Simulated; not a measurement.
CdO built on the zincblende prototype, relaxed with r2SCAN, was run under altered settings. All numbers are computed, without spin polarisation but where a row says otherwise.

```
Cd O
1.0
     0.00000    2.53572    2.53572
     2.53572    0.00000    2.53572
     2.53572    2.53572    0.00000
Cd O
1 1
Cartesian
  0.0000 0.0000 0.0000
  1.2679 1.2679 1.2679
```

The base run's other keys:
```yaml
kpoints:
  mp_grid: { grid: [4, 4, 4] }
hamiltonian:
  xc: hse06
scf:
  occupations: { method: fermi_dirac, width: 0.02 }
  n_extra_bands: 4
```

It takes 19 iterations with 609 plane waves at 420 eV and 8 k points, and leaves a mean stress of +0.28 GPa. The gap over this mesh is 1.009 eV. It ran on 4 threads of Intel(R) Xeon(R) 6975P-C (Granite Rapids), with other jobs on the host.

Outcomes, with energy and stress as changes against the base:
```tsv
setting	outcome	ΔF (meV/atom)	Δ mean stress (GPa)	gap on the mesh (eV)	iterations	wall time
PBE hybrid, exx coeff 0.5, omega 0.3 1/Å	converged	–	-2.8	2.049	26	3.2 s
PBE hybrid, exx coeff 1.0, omega 0.3 1/Å	converged	–	-7.8	4.850	28	3.7 s
PBE hybrid, exx coeff 0.35, omega 0.3 1/Å	converged	–	-1.0	1.282	19	2.8 s
PBE hybrid, exx coeff 0.5, unscreened	converged	–	-3.4	3.933	28	3.1 s
basis.ecutrho_ratio: 8	converged	0.0	0.0	1.009	22	2.9 s
```
A dash marks a value that wasn't obtained or can't be compared. Stress is positive in compression. The base took 2.7 s.

- PBE hybrid, exx coeff 0.5, omega 0.3 1/Å. That is 50 % exact exchange, screened with ω = 0.3 1/Å, against HSE06's 25 % screened at 0.208 1/Å. The mean stress moves by -2.8 GPa and the gap on the mesh by +1.040 eV (to 2.049). Totals of different functionals aren't comparable.
- PBE hybrid, exx coeff 1.0, omega 0.3 1/Å. That is 100 % exact exchange, screened with ω = 0.3 1/Å, against HSE06's 25 % screened at 0.208 1/Å. The mean stress moves by -7.8 GPa and the gap on the mesh by +3.841 eV (to 4.850). Totals of different functionals aren't comparable.
- PBE hybrid, exx coeff 0.35, omega 0.3 1/Å. That is 35 % exact exchange, screened with ω = 0.3 1/Å, against HSE06's 25 % screened at 0.208 1/Å. The mean stress moves by -1.0 GPa and the gap on the mesh by +0.273 eV (to 1.282). Totals of different functionals aren't comparable.
- PBE hybrid, exx coeff 0.5, unscreened. That is 50 % exact exchange, at all ranges, against HSE06's 25 % screened at 0.208 1/Å. The mean stress moves by -3.4 GPa and the gap on the mesh by +2.924 eV (to 3.933). Totals of different functionals aren't comparable.

Within 1 meV an atom, 0.1 GPa and 0.005 eV of the base stay: basis.ecutrho_ratio: 8.

The runs are scalar-relativistic, without spin-orbit coupling.

The stress of a hybrid is loosely converged in these runs.

The meshes of the hybrids are coarse, so their gaps aren't converged to the digits shown.
